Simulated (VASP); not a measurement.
Runs of VASP 6.6.1 on Ni5C2. The cell holds a slab with vacuum, 7 atoms: a = 2.492 Å, b = 2.492 Å, c = 23.336 Å, α = 90.00°, β = 90.00°, γ = 120.00°. The cell was built by a generator and needn't be a form met in nature.

| level | gap on the mesh (eV) | moment (μB) | largest force (eV/Å) |
| --- | --- | --- | --- |
| optB86b-vdW | none | (b) | 0.32 |
| optB88-vdW | none | 2.97 | 0.18 |
| vdW-DF2 | none | 2.79 | 0.42 |
| vdW-DF | none | 3.05 | 0.20 |
| rev-vdW-DF2 | none | (a) | 0.30 |

Alike in all rows: task single point; potentials or basis VASP PAW PBE potentials, release 64 (Ni, C); spin collinear, ferromagnetic start; cell as given; k mesh 12 × 12 × 1; cutoff (eV) 520; smearing fermi-dirac 0.05 eV.

Estimate the missing entries.

(a) 3.10; (b) 3.14.

Caveats: the PAW data sets were made with another functional, which shifts forces and pressure a little.

A gap of «none» marks a metal or a gap under the smearing width.

Time and hardware: 5 timed runs behind this (inputs of 7 atoms) needed 9.7 to 14 min of wall time each (median 11 min), on one MPI rank of AMD EPYC 9R45 (Zen 5). The hosts were shared with other jobs.
